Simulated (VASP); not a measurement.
# SnS: screened Coulomb integrals of an active space by constrained RPA, by bond length

SnS, molecule in box, 2 atoms in the cell. PBE, constrained RPA for the effective Coulomb interaction; PAW potentials S_GW, Sn_d_GW (PBE set).

| Bond length | Target states | Empty bands asked for | Screened Coulomb integral, mean over all pairs of target states (eV) | Bare Coulomb integral, mean over all pairs (eV) | Time (s) |
|---|---|---|---|---|---|
| 1.988 Å, 0.90 times the bond of the free molecule (measured, or relaxed with PBE0-D4) | HOMO to LUMO+1 | 192 | 6.31 | 7.68 | 60 |
| 2.099 Å, 0.95 times the bond of the free molecule (measured, or relaxed with PBE0-D4) | HOMO to LUMO+1 | 194 | 6.25 | 7.65 | 58 |
| 2.319 Å, 1.05 times the bond of the free molecule (measured, or relaxed with PBE0-D4) | HOMO-1 to LUMO+1 | 198 | 6.25 | 7.87 | 54 |
| 2.430 Å, 1.10 times the bond of the free molecule (measured, or relaxed with PBE0-D4) | HOMO-1 to LUMO+1 | 200 | 6.16 | 7.79 | 63 |
| 2.651 Å, 1.20 times the bond of the free molecule (measured, or relaxed with PBE0-D4) | HOMO-1 to LUMO+1 | 205 | 5.99 | 7.62 | 74 |
| 2.872 Å, 1.30 times the bond of the free molecule (measured, or relaxed with PBE0-D4) | HOMO-1 to LUMO+1 | 209 | 5.83 | 7.48 | 80 |

Limits: rows 1, 2: bands 11 and 12 have equal energies, and equal levels are mixed arbitrarily, so single integrals with them aren't fixed; rows 3, 4, 5, 6: bands 9 and 10 have equal energies; bands 11 and 12 have equal energies, and equal levels are mixed arbitrarily, so single integrals with them aren't fixed.

## Input of the first row

INCAR.step1:
```
ALGO = Normal ; EDIFF = 1E-7
ENCUT = 350 ; GGA = PE
ISMEAR = -1 ; LASPH = True
LCHARG = False ; LWAVE = True
NELM = 150 ; PREC = Accurate
SIGMA = 0.02
```

INCAR.step2, as INCAR.step1 but for:
```
- NELM = 150
+ LOPTICS = True
+ NBANDS = 202
+ NELM = 40
+ NELMIN = 12
```

INCAR.step3:
```
ALGO = CRPA ; ENCUT = 350
ENCUTGW = 80 ; GGA = PE
ISMEAR = -1 ; LASPH = True
LCHARG = False ; LOCALIZED_BASIS = BLOCH
LWAVE = False ; NBANDS = 204
NCRPA_BANDS = 10 11 12 ; NTARGET_STATES = 10 11 12
PREC = Accurate ; PRECFOCK = Fast
SIGMA = 0.02
```

KPOINTS:
```
k-points
0
Gamma
  1 1 1
```

POSCAR:
```
SnS
1.0
    8.0000000000      0.0000000000      0.0000000000
    0.0000000000      8.0000000000      0.0000000000
    0.0000000000      0.0000000000      9.9900000000
S Sn
1 1
Direct
    0.5000000000      0.5000000000      0.4004943200
    0.5000000000      0.5000000000      0.5995056800
```

Commands (each step's output is kept before the next begins):
```
cat potpaw_PBE.64/S_GW/POTCAR potpaw_PBE.64/Sn_d_GW/POTCAR > POTCAR
cp INCAR.step1 INCAR
mpirun -np 4 vasp_std > vasp.out
cp INCAR.step2 INCAR
mpirun -np 4 vasp_std > vasp.out
cp INCAR.step3 INCAR
mpirun -np 4 vasp_std > vasp.out
```

VASP 6.6.1 took 60 s on 4 cores (Intel Xeon Platinum 8259CL @ 2.50GHz (Skylake/Cascade Lake)), a shared host.
